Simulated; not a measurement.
## Trial structures of Si3Ge: starts and ends

Method: DFT PBE, scalar-relativistic, plane waves, PAW. Settings: cutoff 420 eV, Γ-centred meshes spaced at most about 0.3 Å⁻¹, and about 0.25 Å⁻¹ or finer for metals (2π included), Gaussian smearing. No spin polarisation in the final relaxations.

Each guess was relaxed in cell and atoms at zero pressure, within the symmetry of its start. Temperature and zero-point effects are left out. Coordination counts Si atoms around Ge (those within 1.25 times the shortest such distance or 1.15 times the sum of covalent radii; a plus sign parts nearer from farther groups; the shortest distance is added where it is long for a bond).

| guess | made from | start group | V start (Å³/atom) | end group | V end (Å³/atom) | coordination at the end | gap on mesh (eV) | E over the lowest end (meV/atom) |
| --- | --- | --- | --- | --- | --- | --- | --- | --- |
| 1 | Nb3In type | Cmmm | 16.7 | Cmmm | 15.9 | Ge 4+4 from 2.9 Å | 0 | 81 |
| 2 | Cu3Pd type | P4/mmm | 15.3 | P4/mmm | 15.8 | Ge 8+4 from 2.8 Å | 0 | 93 |
| 3 | V3Sn type | Pm-3n | 14.0 | Pm-3n (A15) | 16.3 | Ge 12 from 2.8 Å | 0 | 195 |
| 4 | VRh3 type | Pm-3m | 16.2 | Pm-3m (Cu3Au (L1_2)) | 16.0 | Ge 12 from 2.8 Å | 0 | 136 |
| 5 | random cell | P4/mmm | 16.8 | P4/mmm | 16.4 | Ge 4 | 0 | 0 |
| 6 | Fe3Ni type | Fm-3m | 17.1 | Fm-3m (BiF3 (D0_3)) | 15.9 | Ge 8+6 from 2.7 Å | 0 | 104 |
| 7 | random cell | R-3m | 18.2 | ? | ? | ? | ? | ? |

Guess 7 as it starts:

```cif
data_structure
_symmetry_space_group_name_H-M 'P 1'
_symmetry_Int_Tables_number 1
_cell_length_a 4.3298
_cell_length_b 4.3298
_cell_length_c 4.3298
_cell_angle_alpha 73.701
_cell_angle_beta 73.701
_cell_angle_gamma 73.701
_cell_volume 72.96
loop_
_atom_site_label
_atom_site_type_symbol
_atom_site_fract_x
_atom_site_fract_y
_atom_site_fract_z
_atom_site_occupancy
Si1 Si 0.00000 0.00000 0.50000 1
Si2 Si 0.50000 0.00000 0.00000 1
Si3 Si 0.00000 0.50000 0.00000 1
Ge1 Ge 0.00000 0.00000 0.00000 1
```

Question: Fill in the missing row: what does this guess relax into, and where does it rank?

Answer: It ends in space group R-3m (No. 166), with a = 4.951 Å, c = 12.945 Å, 22.9 Å³/atom and no gap. It lies 224 meV/atom over the lowest end, above guess 3 and so the highest of the set. Counting Si atoms around Ge, this end has Ge 6 and the lowest (guess 5) has Ge 4.

```cif
data_structure
_symmetry_space_group_name_H-M 'P 1'
_symmetry_Int_Tables_number 1
_cell_length_a 5.1760
_cell_length_b 5.1760
_cell_length_c 5.1760
_cell_angle_alpha 57.144
_cell_angle_beta 57.144
_cell_angle_gamma 57.144
_cell_volume 91.60
loop_
_atom_site_label
_atom_site_type_symbol
_atom_site_fract_x
_atom_site_fract_y
_atom_site_fract_z
_atom_site_occupancy
Si1 Si 0.00000 0.00000 0.50000 1
Si2 Si 0.50000 0.00000 0.00000 1
Si3 Si 0.00000 0.50000 0.00000 1
Ge1 Ge 0.00000 0.00000 0.00000 1
```

Energies over the elements count from the elements' standard structures at the same level, with no fitted energy shifts.

Question: Is the lowest end bound against the elements?

Answer: No: its formation energy is +0.42 eV/atom. The separate elements lie lower, so it is unstable against them.

The k mesh leaves some 4 meV/atom of noise in the energy of each metallic cell. Cells relaxed within their symmetry can be saddle points. A lower structure may well exist outside this small set. Some structure types and database cells were kept out of the candidates from the start, so a known form may be missing.

Run times: 7 of the runs behind this (PBE cell relaxation; inputs of 4 to 8 atoms) took 22 s to 8.2 min of wall time each (median 87 s), on one thread of Arm Neoverse V1. Launch command: `dft run input.yaml --threads 1 --pin off --max-ram 2560MiB --backend cpu --events-out ev --progress --plain --runs-dir out`. The hosts were shared, so the times are rough. The program was a development build.
